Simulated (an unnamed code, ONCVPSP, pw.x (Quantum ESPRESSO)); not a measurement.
What a changed setting does to a pw.x run (bcc Cs)

Potential: optimised norm-conserving Vanderbilt (ONCV), ONCVPSP 4.0.1.1 (patched build), PBE; core [Kr] 4d10, reference 5s2 5p6 6s0.5; waves: 5s+6s: rc 2.85 bohr, ncon 4, nbas 8, qcut 5.3 1/bohr, 2 projectors; 5p: rc 2.40 bohr, ncon 4, nbas 9, qcut 4.6 1/bohr, 2 projectors, debl 1.8 Ha; d scattering state at 0.11 Ha: rc 2.85 bohr, ncon 4, nbas 7, qcut 3.2 1/bohr, 2 projectors, debl 1.7 Ha; local part: polynomial inside 2.25 bohr (lpopt 5, dvloc0 3 Ha); core correction: polynomial model core, fcfact 0.25. In the d channel the program set the typed energies aside and used 0.050, 1.750 Ha.

The reference run (k-mesh 8³, cutoffs 50/200 Ry, Fermi–Dirac 0.01 Ry, mixing_beta 0.4, conv_thr 1e-9, no spin) gives -0.00 GPa at 117.154 Å³/atom, where all-electron LAPW gives -0.00 GPa. This run, with its own iteration cap, changes electron_maxstep to 4, a wrong or extreme entry chosen on purpose.

```
&control
  calculation='scf', prefix='x', pseudo_dir='./', outdir='./tmp', tstress=.true., disk_io='none'
/
&system
  ibrav=0, nat=1, ntyp=1, ecutwfc=50, ecutrho=200, nbnd=12,
  occupations='smearing', smearing='fd', degauss=0.01
/
&electrons
  conv_thr=1e-09, mixing_beta=0.4, electron_maxstep=4
/
ATOMIC_SPECIES
Cs 1.0 Cs.UPF
CELL_PARAMETERS angstrom
  -3.08247131 3.08247131 3.08247131
  3.08247131 -3.08247131 3.08247131
  3.08247131 3.08247131 -3.08247131
ATOMIC_POSITIONS crystal
Cs 0.0000 0.0000 0.0000
K_POINTS automatic
8 8 8 0 0 0
```

```bash
pw.x < Cs.scf.in > Cs.scf.out
```

Task: How does the run end?

Result: It does not reach self-consistency within its iteration cap.

```
Message from routine setup:
     using ibrav=0 with symmetry is DISCOURAGED, use correct ibrav instead
     lattice parameter (alat)  =      10.0892  a.u.
     unit-cell volume          =     790.5944 (a.u.)^3
     number of electrons       =         9.00
     number of Kohn-Sham states=           12
     kinetic-energy cutoff     =      50.0000  Ry
     charge density cutoff     =     200.0000  Ry
     scf convergence threshold =      1.0E-09
     Exchange-correlation= PBE
     number of k points=    29  Fermi-Dirac smearing, width (Ry)=  0.0100
     iteration #  1     ecut=    50.00 Ry     beta= 0.40
     total energy              =     -51.57985327 Ry
     estimated scf accuracy    <       0.12510087 Ry
     iteration #  2     ecut=    50.00 Ry     beta= 0.40
     total energy              =     -51.58091720 Ry
     estimated scf accuracy    <       0.01678030 Ry
     iteration #  3     ecut=    50.00 Ry     beta= 0.40
     total energy              =     -51.58421370 Ry
     estimated scf accuracy    <       0.00076197 Ry
     iteration #  4     ecut=    50.00 Ry     beta= 0.40
     total energy              =     -51.58425162 Ry
     estimated scf accuracy    <       0.00000704 Ry
     convergence NOT achieved after   4 iterations: stopping
     Message from routine punch:
     Nothing written, as per user request (disk_io='none')
```

The run took about 14 s on one core of a shared host (Neoverse-V1, 32 threads, 247 GiB, load 17).

Quantum ESPRESSO was version 7.5.
